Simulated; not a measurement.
## A plane-wave run on SrSnAu

Input file of the program:

```yaml
crystal:
  lattice:
    - [2.3514075, 4.0789226, 0.01044176]
    - [-2.34795504, 4.07692925, 0.00427793]
    - [0.01115374, 0.01537844, 8.69450708]
  atoms:
    - { symbol: Sr, position: [0.316419, 0.353481, 0.240252] }
    - { symbol: Sr, position: [0.624311, 0.695438, 0.757855] }
    - { symbol: Au, position: [0.002522, 0.989303, 0.999091] }
    - { symbol: Au, position: [0.012543, 0.004246, 0.498704] }
    - { symbol: Sn, position: [0.350082, 0.317037, 0.75146] }
    - { symbol: Sn, position: [0.678819, 0.667423, 0.2502] }
kpoints:
  mp_grid: { grid: [5, 5, 2], shift: [0.5, 0.5, 0.5] }
magnetization:
  spin_polarized: false
scf:
  occupations: { method: cold, width: 0.1533 }
  lower_state_search: "off"
  max_iter: 200
hamiltonian:
  pseudopotentials: { kind: paw }
  xc: r2scan
basis:
  ecutwfc: 500
  fft_grid_basis: typed
output:
  forces: true
  stress: true
  eigenvalues: true
  bader: true
  populations: true
  elf: true
  write_potential: true
  volumetric_format: npy
  dos:
    e_range: [-12, 8]
    de: 0.05
    projected: { site_lists: { Au: [Au], Sn: [Sn], Sr: [Sr] } }
checkpoint:
  read: saved_state
```

The run starts from an earlier solution of this cell. 

Output (shortened):

```
SCF iter   1: F=—  Δρ=1.14e-3  dr2=9.08e-4  dr2_τ=9.44e-4
SCF iter   2: F=—  S|Δr|=    0.00e0  Δρ=5.81e-4  dr2=1.95e-4  dr2_τ=1.15e-4
SCF iter   3: F=—  S|Δr|=    0.00e0  Δρ=1.73e-4  dr2=4.80e-5  dr2_τ=6.53e-6
SCF iter   4: F=—  S|Δr|=    0.00e0  Δρ=5.57e-5  dr2=4.21e-6  dr2_τ=6.36e-7
SCF iter   5: F=—  S|Δr|=    0.00e0  Δρ=1.10e-5  dr2=3.11e-7  dr2_τ=3.22e-8
SCF iter   6: F=-45511.1173 eV  S|Δr|=    0.00e0  Δρ=5.03e-6  dr2=6.88e-8  dr2_τ=6.04e-9
Free energy (F): -45511.1173 eV
Harris-Foulkes:  -45511.1173 eV  (|F-HF|=5.83e-9)
Internal energy: -45511.1162 eV  (E = F + TS)
E sigma→0 (E₀):  -45511.1170 eV
Entropy (-TS):   -0.0012 eV (-0.194 meV/atom)
Fermi energy:    10.5027 eV
Step filling:    the computed levels leave a gap of 0.0213 eV = 0.1 smearing widths at the electron count; against every level under it full and every level over it empty, smearing changes F+E_penalty+E_count by +1.662 meV and its σ→0 estimate by +2.049 meV
--- Forces (eV/Å), atoms counted from 1 ---
  atom   1  Sr     1.6408     0.7025    -0.1965
  atom   2  Sr     2.9495    -0.0671     0.1073
  atom   3  Au    -0.1346    -0.0033     0.0063
  atom   4  Au    -0.0672    -0.0073    -0.0319
  atom   5  Sn    -2.7836     0.1277    -0.2172
  atom   6  Sn    -1.6049    -0.7526     0.3321
--- Stress (GPa, compression-positive) ---
       17.8856      -2.5921       0.0497
       -2.5921      17.4593      -0.0642
        0.0497      -0.0642     -10.9593
  P = ⅓ Tr σ = 8.1285 GPa (81.285 kbar)
--- Löwdin populations: 6 sites ---
  site symbol       q [e]
     0     Sr      8.3370
     1     Sr      8.3306
     2     Au     19.0544
     3     Au     19.0216
     4     Sn     15.1658
     5     Sn     15.1762
  spilling = 0.0106 (of n_electrons = 86.0000)
--- Bader charges: 6 sites ---
  site symbol  charge [e]  shift [e]
     0     Sr      1.1960     0.0001
     1     Sr      1.1873     0.0001
     2     Au     -0.8752     0.0000
     3     Au     -0.8115     0.0000
     4     Sn     -0.3406     0.0001
     5     Sn     -0.3560     0.0001
```

Origin: a known structure type with other elements, at an estimated volume, so it need not be a known compound. Caveats: the k mesh is coarse if the cell is a metal; atoms or cell far from equilibrium; wide smearing.

Cost: the run behind this (6 atoms in its input) took 98 s (wall time) on one thread (processor not recorded). The program was a development build.
